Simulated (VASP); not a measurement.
# Li3AlH6 (R-3) in VASP: notebook, part 2 of 2

VASP 6.6.1. The steps go on from the part before.

### 3 Electric field gradients, r2SCAN

The COD entry that gives the cell may itself be a prediction, so a difference from it is no test against experiment.

File POSCAR:

```
Li3AlH6
1.0
    4.0085000000      2.3143085540      3.1516666667
   -4.0085000000      2.3143085540      3.1516666667
    0.0000000000     -4.6286171081      3.1516666667
Li Al H
6 2 12
Direct
    0.2510179958      0.4325800561      0.9386752265
    0.9386752265      0.2510179958      0.4325800561
    0.4325800561      0.9386752265      0.2510179958
    0.7489820042      0.5674199439      0.0613247735
    0.0613247735      0.7489820042      0.5674199439
    0.5674199439      0.0613247735      0.7489820042
    0.5000000000      0.5000000000      0.5000000000
    0.0000000000      0.0000000000      0.0000000000
    0.2954262413      0.0894138340      0.9512689385
    0.9512689385      0.2954262413      0.0894138340
    0.0894138340      0.9512689385      0.2954262413
    0.7045737587      0.9105861660      0.0487310615
    0.0487310615      0.7045737587      0.9105861660
    0.9105861660      0.0487310615      0.7045737587
    0.2043345421      0.4273528853      0.5687651645
    0.5687651645      0.2043345421      0.4273528853
    0.4273528853      0.5687651645      0.2043345421
    0.7956654579      0.5726471147      0.4312348355
    0.4312348355      0.7956654579      0.5726471147
    0.5726471147      0.4312348355      0.7956654579
```

File INCAR.step1:

```
PREC = Accurate
ENCUT = 520
ISMEAR = -1
SIGMA = 0.02
LREAL = Auto
LASPH = True
NELM = 80
NBANDS = 34
GGA = PE
ALGO = Normal
EDIFF = 1E-4
LWAVE = True
LCHARG = False
```

File INCAR.step2:

```
PREC = Accurate
ENCUT = 520
EDIFF = 1E-8
ISMEAR = -1
SIGMA = 0.02
LREAL = Auto
LASPH = True
NELM = 80
ALGO = Normal
ISIF = 2
LWAVE = False
LCHARG = False
METAGGA = R2SCAN
LMIXTAU = True
LEFG = True
NBANDS = 34
ISTART = 1
```

File KPOINTS:

```
regular mesh
0
Gamma
  5 5 5
```

Potentials or basis: VASP PAW PBE potentials, release 64 (Li_sv, Al, H).

Command:

```bash
$ cat potpaw_PBE.64/Li_sv/POTCAR potpaw_PBE.64/Al/POTCAR potpaw_PBE.64/H/POTCAR > POTCAR
$ cp INCAR.step1 INCAR
$ mpirun -np 1 vasp_std > vasp.out
$ cp INCAR.step2 INCAR
$ mpirun -np 1 vasp_std > vasp.out
```

OUTCAR:

```text
PREC = Accurate
   ENCUT = 520
   EDIFF = 1E-8
   ISMEAR = -1
   LREAL = Auto
   LASPH = True
   NELM = 80
   ISIF = 2
   METAGGA = R2SCAN
   ISTART = 1

 ion  position               nearest neighbor table
   1  0.251  0.433  0.939-   8 2.80   7 2.88
   2  0.939  0.251  0.433-   8 2.80   7 2.88
   3  0.433  0.939  0.251-   8 2.80   7 2.88
   4  0.749  0.567  0.061-   8 2.80   7 2.88
   5  0.061  0.749  0.567-   8 2.80   7 2.88
   6  0.567  0.061  0.749-   8 2.80   7 2.88
   7  0.500  0.500  0.500-  15 1.75  18 1.75  16 1.75  19 1.75  17 1.75  20 1.75   1 2.88   4 2.88
                             3 2.88   6 2.88   5 2.88   2 2.88
   8  0.000  0.000  0.000-   9 1.75  12 1.75  10 1.75  13 1.75  11 1.75  14 1.75   1 2.80   4 2.80
                             3 2.80   6 2.80   5 2.80   2 2.80
   9  0.295  0.089  0.951-   8 1.75
  10  0.951  0.295  0.089-   8 1.75
  11  0.089  0.951  0.295-   8 1.75
  12  0.705  0.911  0.049-   8 1.75
[... 1071 lines left out ...]
 Electric field gradients after diagonalization (V/A^2)
 (convention: |V_zz| > |V_xx| > |V_yy|)
----------------------------------------------------------------------
 ion       V_xx      V_yy      V_zz     asymmetry (V_yy - V_xx)/ V_zz
----------------------------------------------------------------------
   1       0.289     0.018    -0.307       0.880
   2       0.289     0.018    -0.307       0.880
   3       0.289     0.018    -0.307       0.880
   4       0.289     0.018    -0.307       0.880
   5       0.289     0.018    -0.307       0.880
   6       0.289     0.018    -0.307       0.880
[... 12 lines left out ...]
  19      -3.342    -2.644     5.986       0.117
  20      -3.342    -2.644     5.986       0.117
----------------------------------------------------------------------

           NMR quadrupolar parameters

 Cq : quadrupolar parameter    Cq=e*Q*V_zz/h
 eta: asymmetry parameters     (V_yy - V_xx)/ V_zz
 Q  : nuclear electric quadrupole moment in mb (millibarn)
----------------------------------------------------------------------
 ion       Cq(MHz)       eta       Q (mb)
----------------------------------------------------------------------
   1      -0.001       0.880       1.000
   2      -0.001       0.880       1.000
   3      -0.001       0.880       1.000
   4      -0.001       0.880       1.000
   5      -0.001       0.880       1.000
   6      -0.001       0.880       1.000
[... 12 lines left out ...]
  19       0.014       0.117       1.000
  20       0.014       0.117       1.000
----------------------------------------------------------------------
```

OUTCAR.step1:

```text
PREC = Accurate
   ENCUT = 520
   ISMEAR = -1
   LREAL = Auto
   LASPH = True
[... 1039 lines left out ...]
     -2.75647     -0.75107      4.34214         0.001189     -0.003973      0.000283
      2.02868     -2.01164      4.34214         0.002847      0.003016      0.000283
[... 12 lines left out ...]
     -1.46082      0.18886      5.67157         0.003273      0.000133     -0.000708
      0.56685     -1.35954      5.67157        -0.001752      0.002768     -0.000708
 -----------------------------------------------------------------------------------
    total drift:                               -0.000000     -0.000000      0.000000

  FREE ENERGIE OF THE ION-ELECTRON SYSTEM (eV)
  ---------------------------------------------------
  free  energy   TOTEN  =       -65.1197529739 eV

  energy  without entropy=      -65.1197529739  energy(sigma->0) =      -65.11975297
```

It took 12 min on 1 thread of Intel Xeon Platinum 8488C (Sapphire Rapids), shared host; peak memory 0.33 GiB.

Results:

```yaml
Free_energy: -76.3182 eV
Largest_force: 0.108 eV/Å
Band_gap_on_the_k_mesh: 4.33 eV, indirect (least direct gap 4.44 eV)
```

Forces on the atoms (eV/Å):
```
Li  -0.037 -0.021 -0.012
Li   0.036 -0.022 -0.012
Li   0.001  0.042 -0.012
Li   0.037  0.021  0.012
Li  -0.036  0.022  0.012
Li  -0.001 -0.042  0.012
Al   0.000  0.000  0.000
Al   0.000  0.000  0.000
H   -0.050 -0.073 -0.061
H    0.088 -0.007 -0.061
H   -0.038  0.080 -0.061
H    0.050  0.073  0.061
H   -0.088  0.007  0.061
H    0.038 -0.080  0.061
H    0.049  0.069  0.055
H   -0.085  0.008  0.055
H    0.036 -0.077  0.055
H   -0.049 -0.069 -0.055
H    0.085 -0.008 -0.055
H   -0.036  0.077 -0.055
```

Levels at points of the mesh, in eV from the valence-band top:
| k point | band 16 | band 17 | band 18 | band 19 | band 20 | band 21 |
| --- | --- | --- | --- | --- | --- | --- |
| (0.00, 0.00, 0.00) | -1.91 | -1.19 | -1.19 | 4.33 | 5.33 | 5.33 |

Electric field gradients, principal values (V/Å²):
```tsv
atom	Vxx	Vyy	Vzz
1 Li	0.018	0.289	-0.307
2 Li	0.018	0.289	-0.307
3 Li	0.018	0.289	-0.307
4 Li	0.018	0.289	-0.307
5 Li	0.018	0.289	-0.307
6 Li	0.018	0.289	-0.307
7 Al	-3.824	-3.824	7.647
8 Al	2.310	2.310	-4.620
9 H	-2.290	-3.728	6.018
10 H	-2.290	-3.728	6.018
11 H	-2.290	-3.728	6.018
12 H	-2.290	-3.728	6.018
13 H	-2.290	-3.728	6.018
14 H	-2.290	-3.728	6.018
15 H	-2.644	-3.342	5.986
16 H	-2.644	-3.342	5.986
17 H	-2.644	-3.342	5.986
18 H	-2.644	-3.342	5.986
19 H	-2.644	-3.342	5.986
20 H	-2.644	-3.342	5.986
```

Caveat: the PAW data sets were made with another functional, which shifts forces and pressure a little; an odd mesh through Γ misses points on the zone boundary, where band edges often lie. r2SCAN opens gaps a little over a GGA but as a rule still falls short of measured ones.
